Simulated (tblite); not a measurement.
# How the settings of tblite move a run on MgHgO₂

Simulated with tblite 0.8.0. This is a test of settings. The cell was built from a prototype and was relaxed with r2SCAN in plane waves (unnamed code). It may be hypothetical. All runs are without spin polarisation.

It is trigonal, R3m (No. 160); conventional cell a = 3.364 Å, c = 17.572 Å, 14.35 Å³ an atom. Mg is surrounded by 4 O at 1.93–2.02 Å; Hg is surrounded by 4 O at 2.21–2.26 Å; O is surrounded by 3 Mg at 2.02 Å and 1 Hg at 2.21 Å; O is surrounded by 1 Mg at 1.93 Å and 3 Hg at 2.26 Å.

The base run uses GFN1-xTB on a cluster of 108 atoms.

```python
import json
from ase import Atoms
from ase.build import make_supercell
from ase.units import Bohr, GPa, Hartree
from tblite.interface import Calculator

atoms = Atoms(['Mg', 'Hg', 'O', 'O'],
              cell=[[1.68191551, 0.97105437, 5.85722908], [-1.68191551, 0.97105437, 5.85722908], [0.0, -1.94210874, 5.85722908]],
              scaled_positions=[[1.000867628, 0.000867628, 0.000867628], [0.491911489, 0.491911489, 0.491911489], [0.366260715, 0.366260715, 0.366260715], [0.890960168, 0.890960168, 0.890960168]],
              pbc=True)
cluster = make_supercell(atoms, [[0, 3, -3], [3, -3, 0], [-1, -1, -1]])
calc = Calculator('GFN1-xTB', cluster.numbers, cluster.positions / Bohr, lattice=cluster.cell[:] / Bohr, periodic=cluster.pbc)
calc.set('temperature', 0.02 / Hartree)
calc.set('max-iter', 150)
res = calc.singlepoint()
levels = res.get('orbital-energies') * Hartree
nv = round(res.get('orbital-occupations').sum() / 2)
cells = len(cluster) // len(atoms)
out = {'energy_per_cell': res.get('energy') * Hartree / cells, 'homo': levels[nv - 1], 'lumo': levels[nv],
       'stress': (-res.get('virial') * Hartree / cluster.get_volume() / GPa).tolist(), 'charges': res.get('charges')[:len(atoms)].tolist(), 'electrons': 2 * nv / cells}
json.dump(out, open('results.json', 'w'))
for key, value in out.items():
    print(key, value)
```

Command: `python run.py`. It took 7.7 s on 1 thread of Arm Neoverse N1, on a shared host, peak memory 0.12 GiB.

It converged with a gap of 0.25 eV and a pressure of -4.46 GPa (positive in compression). xTB was fitted to molecules, so gaps, charges and pressures of solids can be far off.

Each further run moved one setting: mixer-damping (damping of the charge mixer); method (Hamiltonian); temperature (electronic temperature in eV); charge (charge of the whole cluster); cluster (size of the cluster in conventional cells). Changes are from the base run, which isn't itself converged in every setting; energies of another Hamiltonian, functional, basis or charge aren't compared, and those at a high electronic temperature are mostly its entropy term.

```json
{"setting": "mixer-damping = 0.1", "how it ended": "converged", "gap change (eV)": "0.00", "energy change (meV/atom)": "0.0", "pressure change (GPa)": "0.00", "time (s)": "8.3"}
{"setting": "method = IPEA1-xTB", "how it ended": "converged", "gap change (eV)": "-0.25", "energy change (meV/atom)": "–", "pressure change (GPa)": "1.01", "time (s)": "9.6"}
{"setting": "temperature = 0.3", "how it ended": "converged", "gap change (eV)": "0.07", "energy change (meV/atom)": "-21.7", "pressure change (GPa)": "0.27", "time (s)": "7.6"}
{"setting": "charge = 2.0 (poor on purpose)", "how it ended": "converged", "gap change (eV)": "–", "energy change (meV/atom)": "–", "pressure change (GPa)": "–", "time (s)": "8.9"}
{"setting": "cluster = 1x1x1 (poor on purpose)", "how it ended": "converged", "gap change (eV)": "-0.24", "energy change (meV/atom)": "1150.3", "pressure change (GPa)": "7.89", "time (s)": "1.6"}
```

mixer-damping = 0.1 changes nothing that matters here.

Spin-orbit coupling is left out; in compounds of Pb, Bi, Tl or Hg it can lower a gap by up to about 1 eV, split its edges or invert the bands.
